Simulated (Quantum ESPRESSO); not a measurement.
PtS:

```
Pt S
1.0
     3.52876    0.00000    0.00000
    -1.76438    3.05600    0.00000
     0.00000    0.00000    3.44390
Pt S
1 1
Cartesian
  0.0000 0.0000 0.0000
  1.7644 1.0187 1.7219
```

The cell comes from a database or a generator and needn't be the stable form of this composition.

Base run:

```yaml
Program: Quantum ESPRESSO 7.5
Functional: revPBE
Potentials_or_basis: PseudoDojo 0.4.1 SR LDA standard
Cutoff: 1034 eV
Density_cutoff: 4136 eV
k_mesh: 6 × 6 × 6
Occupations: gaussian, width 0.05 eV
Spin: collinear spin, ferromagnetic start
Starting_moments: "[2.0, 0.0] μB"
Hubbard_terms: Pt d U = 6 eV
```

Its results: band gap on the k mesh none (metal or under the smearing width); pressure -9.5 GPa; net moment 0.00 μB per cell.

After a change of settings the same cell gave: band gap on the k mesh none (metal or under the smearing width); pressure -18.9 GPa; net moment 0.00 μB per cell. Which change was it?
A. functional from revPBE to RPBE
B. functional from revPBE to PBEsol
C. functional from revPBE to LDA
D. functional from revPBE to PW91

C.

LDA binds more tightly than revPBE, so the same cell stands under less pressure.

Caveats: the potentials were made for another functional, which shifts forces and pressure (some runs).

Runs at the PBE level aren't shown here.

Wall times with 2 atoms in the input: LDA+U single point, 21 s; revPBE+U single point, 24 s; RPBE+U single point, 24 s; PW91+U single point, 27 s; PBEsol+U single point, 28 s. They ran on 2 MPI ranks of Arm Neoverse V2. The times give a sense of scale, and aren't a controlled comparison. The hosts were shared with other jobs.
